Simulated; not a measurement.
A plane-wave run on YGe$_{2}$Rh$_{2}$

The input, for the program (plane waves, PAW):

```yaml
crystal:
  lattice:
    - [0.0, 4.134537, 0.0]
    - [4.134537, 0.0, 0.0]
    - [2.067269, 2.067269, -5.087399]
  atoms:
    - { symbol: "Y", position: [0.0, 0.0, 0.0] }
    - { symbol: Ge, position: [0.375, 0.375, 0.25] }
    - { symbol: Ge, position: [0.625, 0.625, 0.75] }
    - { symbol: Rh, position: [0.75, 0.25, 0.5] }
    - { symbol: Rh, position: [0.25, 0.75, 0.5] }
  symmetry: { tolerance: 0.0003 }
kpoints:
  mp_grid: { grid: [7, 7, 7], shift: [0, 0, 0] }
  band_path:
    path:
      - [0.0, 0.0, 0.0]
      - [0.5, 0.5, 0.5]
      - [0.5, 0.5, 0.25]
      - [0.0, 0.5, 0.0]
      - [0.0, 0.0, 0.0]
      - [0.0, 0.0, -0.5]
      - [0.0, 0.41743953, -0.29128024]
      - [0.0, 0.58256047, 0.29128024]
      - [0.0, 0.0, 0.0]
      - [0.5, 0.5, 0.5]
      - [0.41743953, 0.58256047, 0.5]
    npoints: 6
magnetization:
  spin_polarized: false
scf:
  occupations: { method: gaussian, width: 0.0107 }
  lower_state_search: "off"
  max_iter: 200
hamiltonian:
  pseudopotentials: { kind: paw }
  xc: pbe
basis:
  ecutwfc: 420
  fft_grid_basis: typed
output:
  forces: true
  stress: true
  eigenvalues: true
  bader: true
  populations: true
  elf: true
  write_potential: true
  volumetric_format: npy
  dos:
    e_range: [-12, 8]
    de: 0.05
    projected: { site_lists: { Ge: [Ge], Rh: [Rh], "Y": ["Y"] } }
checkpoint:
  read: saved_state
```

The run starts from an earlier solution of this cell. 

Excerpt of what it printed:

```
Free energy (F): -25248.7900 eV
Harris-Foulkes:  -25248.7900 eV  (|F-HF|=3.33e-9)
Internal energy: -25248.7898 eV  (E = F + TS)
E sigma→0 (E₀):  -25248.7899 eV
Entropy (-TS):   -0.0002 eV (-0.041 meV/atom)
Fermi energy:    15.7897 eV
--- Per-component energies (eV) ---
  E_band       = -553.3570
  E_kinetic    = 1683.7915
  E_local      = -9373.1876  (includes V_loc(G=0)·N_el)
  E_nonlocal   = 1598.9387
  E_hartree    = 3827.5968
  E_xc         = -772.7025
  E_vxc        = -891.5489  (∫ρ·V_xc dr)
  E_paw        = -14042.1973  (= ΣΔE_a)
  E_vpaw       = -1226.5439  (= ΣTr[D̂ρ^β])
  E_aug_tail   = 0.0024  (compensation charges beyond the density's cutoff)
  E_ewald      = -8171.0318
  E_smearing   = -0.0002  (= −TS)
--- Forces (eV/Å), atoms counted from 1 ---
  atom   1  Y      0.0000     0.0000     0.0000
  atom   2  Ge     0.0000     0.0000     0.7400
  atom   3  Ge     0.0000     0.0000    -0.7400
  atom   4  Rh     0.0000     0.0000     0.0000
  atom   5  Rh     0.0000     0.0000     0.0000
--- Stress (GPa, compression-positive) ---
        3.5947       0.0000       0.0000
        0.0000       3.5947       0.0000
        0.0000       0.0000       4.8670
  P = ⅓ Tr σ = 4.0188 GPa (40.188 kbar)
--- Löwdin populations: 5 sites ---
  site symbol       q [e]
     0      Y     10.4841
     1     Ge     14.2502
     2     Ge     14.2502
     3     Rh     16.8547
     4     Rh     16.8547
  spilling = 0.0042 (of n_electrons = 73.0000)
--- Bader charges: 5 sites ---
  site symbol  charge [e]  shift [e]
     0      Y      1.6811     0.0000
     1     Ge     -0.1261     0.0004
     2     Ge     -0.1261     0.0004
     3     Rh     -0.7144     0.0004
     4     Rh     -0.7144     0.0004
```

Origin: a known structure type with other elements, at an estimated volume, so it need not be a known compound.

Time and hardware: the run behind this (5 atoms in its input) took 48 s of wall time on one thread (processor not recorded). The program was a development build.
